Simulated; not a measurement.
Computed with an electronic-structure code, DFT PBE, scalar-relativistic, plane waves, PAW. Settings: cutoff 420 eV, Γ-centred meshes spaced at most about 0.3 Å⁻¹, and about 0.25 Å⁻¹ or finer for metals (2π included), Gaussian smearing. No spin polarisation.

All energies are static (0 K, no zero-point motion).

Problem. Order these relaxed structures of Be2ZnSO3 by energy, lowest first, with the energy over the lowest of them.
A.

Space group P3m1 (No. 156). a = 2.738 Å, b = 2.738 Å, c = 11.000 Å, α = 90.00°, β = 90.00°, γ = 120.00°
```
atom  site  symmetry       x       y       z
  Be    1b       3m. 0.3333  0.6667  0.0917
  Be    1c       3m. 0.6667  0.3333  0.2918
  Zn    1a       3m. 0.0000  0.0000  0.5269
   S    1b       3m. 0.3333  0.6667  0.8007
   O    1b       3m. 0.3333  0.6667  0.9385
   O    1c       3m. 0.6667  0.3333  0.1360
   O    1a       3m. 0.0000  0.0000  0.3352
```

B.

Space group Cm (No. 8). a = 5.288 Å, b = 6.700 Å, c = 5.703 Å, α = 90.00°, β = 104.35°, γ = 90.00°
```tsv
atom	site	symmetry	x	y	z
Be	4b	1	0.2142	0.7971	0.5477
Zn	2a	m	0.6610	0.0000	0.8805
S	2a	m	0.7808	0.0000	0.2896
O	4b	1	0.5076	0.7807	0.6752
O	2a	m	0.1145	0.0000	0.3842
```

C.

Space group P1 (No. 1). a = 4.490 Å, b = 4.657 Å, c = 4.694 Å, α = 109.54°, β = 98.69°, γ = 102.03°
```
atom  site  symmetry       x       y       z
  Be    1a         1  0.8544  0.5911  0.3319
  Be    1a         1  0.9303  0.9318  0.9791
  Zn    1a         1  0.4771  0.9789  0.4743
   S    1a         1  0.4188  0.2643  0.9650
   O    1a         1  0.7658  0.7753  0.6294
   O    1a         1  0.0730  0.7694  0.1844
   O    1a         1  0.7305  0.1894  0.1859
```

D.

Space group Cm (No. 8). a = 11.715 Å, b = 2.758 Å, c = 4.742 Å, α = 90.00°, β = 106.82°, γ = 90.00°
```tsv
atom	site	symmetry	x	y	z
Be	2a	m	0.8091	0.5000	0.4249
Be	2a	m	0.7814	0.0000	0.9237
Zn	2a	m	0.5152	0.5000	0.8247
S	2a	m	0.6080	0.5000	0.3338
O	2a	m	0.8445	0.0000	0.6270
O	2a	m	0.8171	0.5000	0.1023
O	2a	m	0.6248	0.0000	0.7635
```

Solution. B (0 meV/atom), C (34 meV/atom), A (44 meV/atom), D (136 meV/atom). All come from invented guesses.

For metals, differences of a few meV/atom aren't resolved. No dispersion correction is applied, so the spacing and binding between layers, chains or molecules are poorly described (P3m1), and this can change margins and order among such cells. Cells relaxed within their symmetry can be saddle points. Some structure types and database cells were kept out of the candidates from the start, so a known form may be missing.
